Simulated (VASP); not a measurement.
# B49N50 (a cell with a defect) in VASP: relaxation of the atoms with PBE

Aim: the relaxation of the atoms of B49N50 (a cell with a defect) with PBE.

Program: VASP 6.6.1. These are calculated values, not measurements. Logs are shortened: lines on timing, memory, paths and dates and some standing lists are left out, and cuts for length are marked.

## 1. The structure

The cell holds a defect, 99 atoms: a = 12.560 Å, b = 12.560 Å, c = 6.660 Å, α = 90.00°, β = 90.00°, γ = 120.00°.

The cell was built by a generator and needn't be a form met in nature.

## 2. Relaxation of the atoms, PBE, collinear spin, ferromagnetic start

Contents of INCAR:

```
ALGO = Normal ; EDIFF = 1E-5
EDIFFG = -0.01 ; ENCUT = 420
GGA = PE ; IBRION = 2
ISIF = 2 ; ISMEAR = 0
ISPIN = 2 ; ISYM = 0
LASPH = T ; LCHARG = F
LORBIT = 11 ; LREAL = Auto
LWAVE = F ; MAGMOM = 0.66 0 0.66 0 0 0 0 0 0 0 0 0 0 0 0 0 0 0 0 0 0 0 0 0 0 0 0 0 0 0 0 0 0 0 0 0 0 0 0 0 0.66 0 0 0 0 0 0 0 0 0 0 0 0 0 0 0 0 0 0 0 0 0 0 0 0 0 0 0 0 0 0 0 0 0 0 0 0 0 0 0 0 0 0 0 0 0 0 0 0 0 0 0 0 0 0 0 0 0 0
NCORE = 4 ; NELECT = 398
NELM = 100 ; NSW = 40
NUPDOWN = 2 ; PREC = Accurate
SIGMA = 0.01
```

Contents of KPOINTS:

```
k-points
0
Gamma
  2 2 1
```

Contents of POSCAR:

```
B49N50
1.0
   12.5600000000      0.0000000000      0.0000000000
   -6.2800000000     10.8772790715      0.0000000000
    0.0000000000      0.0000000000      6.6600000000
N B
50 49
Direct
    0.1333333333      0.0666666667      0.2500000000
    0.0666666667      0.1333333333      0.7500000000
    0.1333333333      0.2666666667      0.2500000000
    0.0666666667      0.3333333333      0.7500000000
    0.1333333333      0.4666666667      0.2500000000
    0.0666666667      0.5333333333      0.7500000000
[... 91 lines left out ...]
    0.8666666667      0.9333333333      0.2500000000
    0.9333333333      0.8666666667      0.7500000000
```

Potentials or basis: VASP PAW PBE potentials, release 64 (N, B).

Run with:

```sh
$ cat potpaw_PBE.64/N/POTCAR potpaw_PBE.64/B/POTCAR > POTCAR
$ mpirun -np 8 vasp_std > vasp.out
```

OUTCAR:

```text
EDIFF = 1E-5
   EDIFFG = -0.01
   ENCUT = 420
   GGA = PE
   IBRION = 2
   ISIF = 2
   ISMEAR = 0
   ISPIN = 2
   ISYM = 0
   LASPH = T
   LORBIT = 11
   LREAL = Auto
   NELECT = 398
   NELM = 100
   NSW = 40
   NUPDOWN = 2
   PREC = Accurate

 ion  position               nearest neighbor table
   1  0.133  0.067  0.250-  58 1.45  60 1.45
   2  0.067  0.133  0.750-  51 1.45  53 1.45  91 1.45
   3  0.133  0.267  0.250-  52 1.45  62 1.45
   4  0.067  0.333  0.750-  53 1.45  55 1.45  93 1.45
   5  0.133  0.467  0.250-  54 1.45  52 1.45  64 1.45
   6  0.067  0.533  0.750-  55 1.45  57 1.45  95 1.45
   7  0.133  0.667  0.250-  56 1.45  54 1.45  66 1.45
   8  0.067  0.733  0.750-  57 1.45  59 1.45  97 1.45
   9  0.133  0.867  0.250-  58 1.45  56 1.45  68 1.45
[... 88 lines left out ...]
  98  0.867  0.933  0.250-  49 1.45  41 1.45  39 1.45
  99  0.933  0.867  0.750-  50 1.45  48 1.45  10 1.45

IMPORTANT INFORMATION: All symmetrisations will be switched off!
NOSYMM: (Re-)initialisation of all symmetry stuff for point group C_1.

----------------------------------------------------------------------------------------

                                     Primitive cell

  volume of cell :     909.8800

  direct lattice vectors                    reciprocal lattice vectors
    12.560000000  0.000000000  0.000000000     0.079617834  0.045967378  0.000000000
    -6.280000000 10.877279072  0.000000000     0.000000000  0.091934756  0.000000000
     0.000000000  0.000000000  6.660000000     0.000000000  0.000000000  0.150150150

  length of vectors
    12.560000000 12.560000000  6.660000000     0.091934756  0.091934756  0.150150150

  position of ions in fractional coordinates (direct lattice)
     0.133333333  0.066666667  0.250000000
     0.066666667  0.133333333  0.750000000
     0.133333333  0.266666667  0.250000000
     0.066666667  0.333333333  0.750000000
     0.133333333  0.466666667  0.250000000
     0.066666667  0.533333333  0.750000000
[... 91 lines left out ...]
     0.866666667  0.933333333  0.250000000
     0.933333333  0.866666667  0.750000000

  ion indices of the primitive-cell ions
   primitive index   ion index
                 1           1
                 2           2
                 3           3
                 4           4
                 5           5
                 6           6
[... 91 lines left out ...]
                98          98
                99          99

----------------------------------------------------------------------------------------

 KPOINTS: k-points

Automatic generation of k-mesh.
 Grid dimensions read from file:
 generate k-points for:    2    2    1

 Generating k-lattice:

  Cartesian coordinates                     Fractional coordinates (reciprocal lattice)
     0.039808917  0.022983689  0.000000000     0.500000000  0.000000000  0.000000000
     0.000000000  0.045967378  0.000000000     0.000000000  0.500000000  0.000000000
     0.000000000  0.000000000  0.150150150     0.000000000  0.000000000  1.000000000

  Length of vectors
     0.045967378  0.045967378  0.150150150

  Shift w.r.t. Gamma in fractional coordinates (k-lattice)
     0.000000000  0.000000000  0.000000000

 Subroutine IBZKPT returns following result:
 ===========================================

 Found      4 irreducible k-points:

 Following reciprocal coordinates:
            Coordinates               Weight
  0.000000  0.000000  0.000000      1.000000
  0.500000 -0.000000  0.000000      1.000000
  0.000000  0.500000  0.000000      1.000000
  0.500000  0.500000  0.000000      1.000000
   k-points           NKPTS =      4   k-points in BZ     NKDIM =      4   number of bands    NBANDS=    250
   number of dos      NEDOS =    301   number of ions     NIONS =     99
   total plane-waves  NPLWV = 338688
   dimension x,y,z NGX =    84 NGY =   84 NGZ =   48
   dimension x,y,z NGXF=   168 NGYF=  168 NGZF=   96
   ions per type =              50  49
   NGX,Y,Z   is equivalent  to a cutoff of  11.12, 11.12, 11.98 a.u.
   NGXF,Y,Z  is equivalent  to a cutoff of  22.24, 22.24, 23.96 a.u.
 SYSTEM =  unknown system
   PREC   = accura    normal or accurate (medium, high low for compatibility)
   ISTART =      0    job   : 0-new  1-cont  2-samecut
   ICHARG =      2    charge: 1-file 2-atom 10-const
   ISPIN  =      2    spin polarized calculation?
   LNONCOLLINEAR =      F non collinear calculations
   LSORBIT =      F    spin-orbit coupling
   LASPH  =      T    aspherical Exc in radial PAW
   ENCUT  =  420.0 eV  30.87 Ry    5.56 a.u.  20.99 20.99 11.13*2*pi/ulx,y,z
   NELM   =    100;   NELMIN=  2; NELMDL= -5     # of ELM steps
   EDIFF  = 0.1E-04   stopping-criterion for ELM
   LREAL  =      T    real-space projection
   EDIFFG = -.1E-01   stopping-criterion for IOM
   NSW    =     40    number of steps for IOM
   IBRION =      2    ionic relax: 0-MD 1-quasi-New 2-CG
   NFREE  =      1    steps in history (QN), initial steepest desc. (CG)
   ISIF   =      2    stress and relaxation
   ISYM   =      0    0-nonsym 1-usesym 2-fastsym
   POTIM  = 0.5000    time-step for ionic-motion
   TEBEG  =    0.0;   TEEND  =   0.0 temperature during run
   PSTRESS=    0.0 pullay stress
   NELECT =     398.0000    total number of electrons
   NUPDOWN=       2.0000    fix difference up-down
   EMIN   =  10.00;   EMAX   =-10.00  energy-range for DOS
   EFERMI =   0.00;   METHOD = LEGACY
   ISMEAR =     0;   SIGMA  =   0.01  broadening in eV -4-tet -1-fermi 0-gaus
   EFERMI_NEDOS =   21; number of points for ismear=-14 and -15
   IALGO  =     38    algorithm
   IMIX   =      4    mixing-type and parameters
     AMIX     =   0.40;   BMIX     =  1.00
     AMIX_MAG =   1.60;   BMIX_MAG =  1.00
  volume/ion in A,a.u.               =       9.19        62.02
  Fermi-wavevector in a.u.,A,eV,Ry     =   1.242723  2.348407 21.012313  1.544361
  Thomas-Fermi vector in A             =   2.377065
   LORBIT       =     11    0 simple, 1 ext, 2 COOP (PROOUT), +10 PAW based schemes
   GGA     = PE    functional components
   LHFCALC =     F    Hartree Fock is set to
   AEXX    =    0.0000 exact exchange contribution
   IVDW    =     0    specifies the selected vdW correction
   LEPSILON=     F    determine dielectric tensor
   LRPA    =     F    only Hartree local field effects (RPA)
 conjugate gradient relaxation of ions
 spin polarized calculation
 Gauss-broadening in eV      SIGMA  =   0.01
  energy-cutoff  :      420.00
  volume of cell :      909.88
 maximum number of plane-waves:     17795
 NGX is ok and might be reduce to    84
   NGX = 41   NGY = 41   NGZ = 23

--------------------------------------- Ionic step        1  -------------------------------------------

 number of electron     398.0000087 magnetization       2.0000003

 Free energy of the ion-electron system (eV)
  ---------------------------------------------------
  ext. energy  EPLUGINS =         0.00000000
  ---------------------------------------------------
  free energy    TOTEN  =      -856.98648957 eV

  energy without entropy =     -856.98648957  energy(sigma->0) =     -856.98648957

------------------------ aborting loop because EDIFF is reached ----------------------------------------

  FORCE on cell =-STRESS in cart. coord.  units (eV):
  Direction    XX          YY          ZZ          XY          YZ          ZX
  --------------------------------------------------------------------------------------
  -------------------------------------------------------------------------------------
  Total       -6.9463258     -6.9461565     21.1361491     -0.0000645      0.0000037      0.0000004
  in kB      -12.2315527    -12.2312546     37.2179380     -0.0001135      0.0000065      0.0000006
  external PRESSURE =       4.2517102 kB  Pullay stress =       0.0000000 kB
[... 380 lines left out ...]
  FREE ENERGIE OF THE ION-ELECTRON SYSTEM (eV)
  ---------------------------------------------------
  free  energy   TOTEN  =      -857.3671510734 eV

  energy  without entropy=     -857.3671510734  energy(sigma->0) =     -857.36715107

[... ionic steps 4 to 16 ...]

--------------------------------------- Ionic step       17  -------------------------------------------

 number of electron     398.0000087 magnetization       1.9999999

------------------------ aborting loop because EDIFF is reached ----------------------------------------
[... 261 lines left out ...]
--------------------------------------- Ionic step       19  -------------------------------------------

 number of electron     398.0000087 magnetization       1.9999999

 Free energy of the ion-electron system (eV)
  ---------------------------------------------------
  ext. energy  EPLUGINS =         0.00000000
  ---------------------------------------------------
  free energy    TOTEN  =      -857.44019052 eV

  energy without entropy =     -857.44019052  energy(sigma->0) =     -857.44019052

 E-fermi :   2.6358     XC(G=0):  -9.9793

 val. band max:        2.6242913414   @ k =   0.0000   0.0000   0.0000
 cond. band min:       4.1434741757   @ k =   0.5000   0.5000   0.0000
 fundamental gap:      1.5191828343
 Fermi energy:         2.7338918221

 spin component 1

 k-point     1 :       0.0000    0.0000    0.0000
  band No.  band energies     occupation
      1     -15.6718      1.00000
      2     -15.3210      1.00000
      3     -14.9841      1.00000
      4     -14.9538      1.00000
      5     -14.9537      1.00000
      6     -14.8739      1.00000
[... 845 lines left out ...]
    210       7.4370      0.00000
    211       7.4820      0.00000
 Fermi energy:         2.6357877218

 spin component 2

 k-point     1 :       0.0000    0.0000    0.0000
  band No.  band energies     occupation
      1     -15.6681      1.00000
      2     -15.3076      1.00000
      3     -14.9833      1.00000
      4     -14.9509      1.00000
      5     -14.9509      1.00000
      6     -14.8680      1.00000
[... 845 lines left out ...]
    210       7.4366      0.00000
    211       7.4849      0.00000
 [bands above 211 left out]

------------------------ aborting loop because EDIFF is reached ----------------------------------------

  FORCE on cell =-STRESS in cart. coord.  units (eV):
  Direction    XX          YY          ZZ          XY          YZ          ZX
  --------------------------------------------------------------------------------------
  -------------------------------------------------------------------------------------
  Total       -1.5914090     -1.5927728     21.0559761     -0.0001281      0.0000000      0.0000000
  in kB       -2.8022589     -2.8046604     37.0767639     -0.0002255      0.0000000      0.0000000
  external PRESSURE =      10.4899482 kB  Pullay stress =       0.0000000 kB
[... 114 lines left out ...]
  FREE ENERGIE OF THE ION-ELECTRON SYSTEM (eV)
  ---------------------------------------------------
  free  energy   TOTEN  =      -857.4401905239 eV

  energy  without entropy=     -857.4401905239  energy(sigma->0) =     -857.44019052

 reached required accuracy - stopping structural energy minimisation

 total charge

# of ion       s       p       d       tot
------------------------------------------
    1        1.257   2.576   0.000   3.833
    2        1.233   2.766   0.000   4.000
    3        1.257   2.576   0.000   3.833
    4        1.232   2.762   0.000   3.994
    5        1.233   2.747   0.000   3.981
    6        1.232   2.759   0.000   3.991
[... 91 lines left out ...]
   98        0.747   1.440   0.000   2.187
   99        0.742   1.417   0.000   2.159
--------------------------------------------------
tot         98.107 207.054   0.000 305.161

 magnetization (x)

# of ion       s       p       d       tot
------------------------------------------
    1        0.040   0.394   0.000   0.434
    2       -0.000  -0.000   0.000  -0.001
    3        0.040   0.394   0.000   0.434
    4       -0.000  -0.001   0.000  -0.001
    5        0.004   0.023   0.000   0.027
    6        0.000  -0.000   0.000  -0.000
[... 91 lines left out ...]
   98        0.001   0.001   0.000   0.002
   99       -0.000  -0.000   0.000  -0.000
--------------------------------------------------
tot          0.157   1.384   0.000   1.541
```

Wall time 30 min (8 MPI ranks of AMD EPYC 9R45 (Zen 5), shared host); peak memory 0.32 GiB.

What came out:

| Item | Value |
| --- | --- |
| Free energy | -857.4402 eV |
| Energy gained by relaxing | 4.6 meV/atom |
| Ionic steps | 19 |
| Largest force after relaxing | 0.008 eV/Å |
| Net moment | 2.00 μB per cell |
| Site moments | N +0.43, -0.00, +0.03, +0.00, +0.01; B +0.00, +0.01, -0.00 μB |
| Valence electrons inside the program's atomic spheres | N 3.83, 4.00, 3.99, 3.98; B 2.15, 2.19, 2.17, 2.16 |

Forces in eV/Å, atoms in the order of the input:
```
N    0.001 -0.001  0.000
N    0.000  0.000  0.000
N    0.000  0.001  0.000
N   -0.002  0.001  0.000
N   -0.002  0.003  0.000
N   -0.003 -0.002  0.000
N   -0.007 -0.004  0.000
N   -0.003 -0.002  0.000
N    0.002 -0.003  0.000
N    0.000 -0.002  0.000
N    0.003  0.000  0.000
N    0.001  0.001  0.000
N    0.000  0.000  0.000
N    0.002  0.001  0.000
N    0.002  0.003  0.000
N    0.000 -0.001  0.000
N    0.000  0.004  0.000
N   -0.002 -0.001  0.000
N    0.003 -0.002  0.000
N   -0.001  0.001  0.000
N    0.000  0.008  0.000
N    0.000  0.004  0.000
N    0.001  0.000  0.000
N    0.001  0.001  0.000
N    0.000  0.001  0.000
N    0.003 -0.002  0.000
N    0.007 -0.004  0.000
N    0.002 -0.001  0.000
N   -0.003 -0.002  0.000
N    0.000  0.003  0.000
N   -0.003  0.000  0.000
N    0.000  0.004  0.000
N   -0.001  0.000  0.000
N    0.000  0.001  0.000
N    0.000  0.000  0.000
N    0.001 -0.001  0.000
N   -0.001  0.000  0.000
N    0.003 -0.002  0.000
N   -0.002 -0.003  0.000
N    0.001  0.001  0.000
N   -0.001  0.000  0.000
N   -0.002  0.001  0.000
N    0.000  0.000  0.000
N   -0.001  0.001  0.000
N    0.000  0.001  0.000
N   -0.001 -0.001  0.000
N    0.001  0.000  0.000
N    0.000 -0.001  0.000
N    0.000  0.000  0.000
N    0.000 -0.002  0.000
B    0.000  0.000  0.000
B    0.002  0.001  0.000
B    0.000  0.000  0.000
B    0.005 -0.003  0.000
B    0.002  0.003  0.000
B    0.000  0.006  0.000
B    0.004  0.003  0.000
B    0.002  0.001  0.000
B    0.004  0.000  0.000
B    0.000 -0.003  0.000
B    0.002 -0.003  0.000
B   -0.002  0.001  0.000
B    0.000  0.000  0.000
B    0.000  0.002  0.000
B   -0.002  0.003  0.000
B    0.001  0.000  0.000
B    0.000  0.003  0.000
B    0.002 -0.001  0.000
B    0.003 -0.001  0.000
B   -0.005 -0.003  0.000
B    0.000 -0.005  0.000
B    0.000  0.000  0.000
B    0.000 -0.002  0.000
B   -0.005 -0.003  0.000
B   -0.001  0.001  0.000
B   -0.001  0.000  0.000
B   -0.004  0.003  0.000
B    0.000  0.000  0.000
B   -0.003 -0.001  0.000
B    0.005 -0.003  0.000
B   -0.002 -0.003  0.000
B    0.000 -0.005  0.000
B    0.000 -0.002  0.000
B   -0.004  0.003  0.000
B    0.000  0.000  0.000
B    0.000  0.006  0.000
B   -0.002  0.001  0.000
B   -0.002 -0.001  0.000
B   -0.004  0.000  0.000
B    0.000 -0.003  0.000
B    0.000  0.000  0.000
B    0.000  0.000  0.000
B    0.000  0.000  0.000
B    0.004  0.003  0.000
B    0.001  0.001  0.000
B    0.000  0.001  0.000
B    0.002  0.001  0.000
B   -0.002  0.001  0.000
B    0.000  0.000  0.000
```

Step by step:
| step | energy change (eV) | largest force (eV/Å) | pressure (GPa) |
| --- | --- | --- | --- |
| 1 | 0.0000 | 2.3611 | 0.43 |
| 2 | 2.2230 | 6.0276 | 2.41 |
| 3 | -0.3807 | 0.8525 | 0.70 |
| 4 | -0.3474 | 0.7733 | 1.06 |
| 5 | -0.4291 | 0.2702 | 0.84 |
| 6 | -0.4394 | 0.2074 | 0.98 |
| 7 | -0.4440 | 0.1433 | 0.93 |
| 8 | -0.4495 | 0.1077 | 1.00 |
| 9 | -0.4498 | 0.0963 | 0.99 |
| 10 | -0.4521 | 0.1209 | 1.03 |
| 11 | -0.4523 | 0.0998 | 1.02 |
| 12 | -0.4534 | 0.0551 | 1.04 |
| 13 | -0.4534 | 0.0552 | 1.04 |
| 14 | -0.4535 | 0.0324 | 1.05 |
| 15 | -0.4537 | 0.0187 | 1.05 |
| 16 | -0.4537 | 0.0179 | 1.05 |
| 17 | -0.4537 | 0.0179 | 1.05 |
| 18 | -0.4537 | 0.0113 | 1.05 |
| 19 | -0.4537 | 0.0080 | 1.05 |

Caveat: the cell carries a net charge on a neutralising background, which shifts energy and pressure; the cell is charged against a uniform background, so pressure and absolute levels hang on convention; the cutoff is under 1.25 times the usual one of these potentials, so pressure, stress and relaxed cells hold a basis-set (Pulay) error; the total moment is fixed, so each spin has its own Fermi level.
